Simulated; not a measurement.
input.yaml

```yaml
crystal:
  lattice:
    - [-1.4853433269, 1.4853433269, 1.4853433269]
    - [1.4853433269, -1.4853433269, 1.4853433269]
    - [1.4853433269, 1.4853433269, -1.4853433269]
  atoms:
    - { symbol: Si, position: [0.0, 0.0, 0.0] }
hamiltonian:
  xc: pbesol
  pseudopotentials:
    kind: paw
    paw:
      Si: "pseudopotentials/Si.paw"
basis:
  ecutwfc: 420
  fft_grid_basis: typed
kpoints:
  mp_grid: { grid: [16, 16, 16], shift: [0, 0, 0] }
magnetization:
  spin_polarized: false
scf:
  occupations: { method: fermi_dirac, width: 0.1 }
  lower_state_search: "off"
output:
  stress: true
```

Terminal output

```
Warning: the record states the generating functional pbe (its physics header spells it `PBE`), which answers neither for hamiltonian.xc's functional nor for the pbesol family's — results may be inconsistent (PPs are generated against a specific XC)
Engine: dft, aarch64-unknown-linux-gnu
Pseudopotentials: kind: paw
Pseudopotential: Si, paw, valence charge 4, recommended cutoff 420 eV (normal) 
Functional definition: PBEsol
  exchange = pbesol_x
  correlation = pbesol_c
Crystal: 1 atoms, lattice volume = 13.108 Å³
Basis set: ecut = 420 eV, 249 PW (Γ)
Bands: 6, of which v1, the nominal top of the filled ones, is band 2 counted from 1 (1 counted from 0)
Symmetry: 48 space group operations
Space group: Im-3m (ITA 229), of the structure as read, at distance tolerance 2.4e-5 Å
k-points: 145 of 4096
Non-local potential: Si, projectors of the file, l = 0: 2, l = 1: 2, l = 2: 2
PAW form: soft (Blöchl's): semilocal exchange-correlation on the pseudo side does not see the compensation charge
PAW frozen core: Si, regenerated for the run's functional, and the local potential with it (the file was generated under x = pbe(κ = 0.804, μ = 0.2195149727645171), c = pbe(β = 0.06672455060314922))
PAW one-centre angular grid: Si, 110 points (default); XC on 64 Gauss nodes
Initial density: superposition of atomic densities (neutral atoms: chi_scale 0, normalization atom), corrected by the library's trained network
Initial wavefunctions: pseudopotential atomic-orbital guess
Functional: x = pbesol(κ = 0.804, μ = 0.12345679012345678), c = pbesol(β = 0.046)
SCF iter   1: F=—  HF=-621.071082 eV  |F-HF|=—  |Δ(HF+E_count)|=         —  Δρ=1.34e-3  dr2=1.18e-4  ethr=1.77e-3  ⟨swp⟩=5.1  Hψ=8307  notcnv=0
SCF iter   2: F=—  HF=-621.071087 eV  |F-HF|=—  |Δ(HF+E_count)|=   5.85e-6  Δρ=6.52e-4  dr2=2.62e-5  ethr=2.95e-6  ⟨swp⟩=1.9  Hψ=2182  notcnv=0
SCF iter   3: F=—  HF=-621.071093 eV  |F-HF|=—  |Δ(HF+E_count)|=   5.36e-6  Δρ=4.92e-5  dr2=2.60e-7  ethr=6.56e-7  ⟨swp⟩=2.2  Hψ=1129  notcnv=0
iter 4 did not close the SCF: its close was put off for the readings that it lacked (scf_convergence_deferred on its scf_iter line)
SCF iter   4: F=-621.071093 eV  HF=-621.071093 eV  |F-HF|=4.56e-9  |Δ(HF+E_count)|=   1.00e-7  Δρ=1.05e-5  dr2=5.30e-9  ethr=6.51e-9  ⟨swp⟩=2.0  Hψ=1140  notcnv=0
iter 5 did not close the SCF: its close was put off for the readings that it lacked (scf_convergence_deferred on its scf_iter line)
SCF iter   5: F=-621.071093 eV  HF=-621.071093 eV  |F-HF|=2.69e-10  |Δ(HF+E_count)|=   5.05e-9  Δρ=2.83e-6  dr2=7.87e-10  ethr=1.32e-10  ⟨swp⟩=1.9  Hψ=1073  notcnv=0
SCF iter   6: F=-621.071093 eV  HF=-621.071093 eV  |F-HF|=2.27e-12  |Δ(HF+E_count)|=  2.08e-10  Δρ=2.32e-7  dr2=5.55e-12  ethr=1.97e-11  ⟨swp⟩=1.0  Hψ=2420  notcnv=0
SCF 1 converged in 6 iterations: F = -621.071093 eV  dr2 = 5.55e-12
SCF converged after 6 iterations
Free energy (F): -621.071093 eV
Harris-Foulkes:  -621.071093 eV  (|F-HF|=2.27e-12)
Internal energy: -621.054025 eV  (E = F + TS)
E sigma→0 (E₀):  -621.062559 eV
Entropy (-TS):   -0.017068 eV (-17.068 meV/atom)
Fermi energy:    11.938802 eV
--- Per-component energies (eV) ---
  E_band       = 24.063809
  E_kinetic    = 43.262620
  E_local      = 5.818729  (includes V_loc(G=0)·N_el)
  E_nonlocal   = 25.746400
  E_hartree    = 0.259083
  E_xc         = -56.597645
  E_vxc        = -49.272883  (∫ρ·V_xc dr)
  E_paw        = -498.452736  (= ΣΔE_a)
  E_vpaw       = -2.009231  (= ΣTr[D̂ρ^β])
  E_aug_tail   = 0.000006  (compensation charges beyond the density's cutoff)
  E_ewald      = -141.122044
  E_core_change = 0.031561  (= ΣΔE_core)
  E_smearing   = -0.017068  (= −TS)
  E_closure    = 0.000000  (closes the sum)
  Σ components = -621.071093   (vs F -621.071093, Δ=0.00e0)
--- Stress (GPa, compression-positive) ---
       10.383559      -0.000000       0.000000
        0.000000      10.383559      -0.000000
       -0.000000      -0.000000      10.383559
  P = ⅓ Tr σ = 10.3836 GPa (103.836 kbar)
```

Cost: the PBEsol equation of state behind this took 0.5 s (wall time) on 2 threads (processor not recorded). The program was a development build.
